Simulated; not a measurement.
# Energy ranking of LaLu2N3 structures

The calculation used DFT PBE, scalar-relativistic, plane waves, PAW. Settings: cutoff 420 eV, Γ-centred meshes spaced at most about 0.3 Å⁻¹, and about 0.25 Å⁻¹ or finer for metals (2π included), Gaussian smearing. No spin polarisation.

The zero of energy is the elements' standard structures at the same level (N₂ as a molecule); no fitted shifts are applied.

These are static total energies at zero pressure. The comparison covers the computed candidates alone. For metals, differences of a few meV/atom aren't resolved. Kohn–Sham gaps at this level usually fall short of measured ones.

Invented guesses were relaxed alike, and ends that match in structure were merged. ΔE counts from the first row. Coordination counts N atoms around La and Lu (those within 1.25 times the shortest such distance or 1.15 times the sum of covalent radii; a plus sign parts nearer from farther groups). The ends were matched against large subsets of the Crystallography Open Database and the Materials Project, so a missing match doesn't prove that a structure is unreported.

| # | reached from | type and space group | atoms | Å³/atom | coordination | ΔE (meV/atom) | gap on mesh (eV) | in databases |
| --- | --- | --- | --- | --- | --- | --- | --- | --- |
| 1 | a cell proposed by chemical analogy | P-3m1 (No. 164) | 6 | 15.1 | La 6, Lu 6 | 0 | 0.00 | no match |
| 2 | a cell proposed by chemical analogy | C2/m (No. 12) | 12 | 15.2 | La 6, Lu 6 | 13 | 0.11 | no match |
| 3 | a cell proposed by chemical analogy | C2/c (No. 15) | 12 | 15.3 | La 6, Lu 6 | 24 | 0.13 | no match |
| 4 | a cell proposed by chemical analogy | Immm (No. 71) | 6 | 15.3 | La 6, Lu 6 | 25 | 0.00 | no match |
| 5 | a cell proposed by chemical analogy | I4/mmm (No. 139) | 6 | 15.4 | La 6, Lu 1+5 | 50 | 0.00 | no match |

The lowest: Space group P-3m1 (No. 164), trigonal, a = 3.483 Å, c = 8.627 Å. La has 6 N at 2.58 Å, 6 La at 3.48 Å and 6 Lu at 3.58 Å; Lu has 6 N at 2.42 Å, 9 Lu at 3.37–3.48 Å and 3 La at 3.58 Å; N on a site of symmetry -3m is surrounded by 6 Lu at 2.42 Å; around N on a site of symmetry 3m lie 3 Lu at 2.42 Å and 3 La at 2.58 Å. Its energy over the elements is −1.53 eV/atom. Whether it is stable depends on the other phases of the system, which aren't compared here. An observed structure of this formula, if there is one, may be missing.

```xyz
6
Lattice="3.4828 0.0000 0.0000 -1.7414 3.0162 0.0000 0.0000 0.0000 8.6265" Properties=species:S:1:pos:R:3 pbc="T T T"
La    0.0000    0.0000    0.0000
Lu    1.7414    1.0054    5.6669
Lu    0.0000    2.0108    2.9596
N     0.0000    0.0000    4.3133
N     1.7414    1.0054    1.6125
N     0.0000    2.0108    7.0140
```

The second: Space group C2/m (No. 12), monoclinic, a = 6.063 Å, b = 10.516 Å, c = 6.071 Å, β = 109.4°. La is surrounded by 6 N at 2.56 Å, 3 La at 3.49–3.52 Å and 9 Lu at 3.50–3.53 Å; Lu on a site of symmetry 2/m is surrounded by 6 N at 2.40–2.51 Å, 8 Lu at 3.48–3.55 Å and 4 La at 3.51 Å; Lu on a site of symmetry 2 has 4 N at 2.37–2.39 Å, 2 N at 2.54 Å, 8 Lu at 3.41–3.55 Å and 4 La at 3.51–3.53 Å; N on a site of symmetry 1 is surrounded by 4 Lu at 2.39–2.54 Å and 2 La at 2.56 Å; 2 more sites not described. Counting N atoms around La and Lu, the first and the second both have La 6, Lu 6. Cells relaxed within their symmetry can be saddle points. Some candidate types were left out of the draw beforehand, so a known form may be missing.
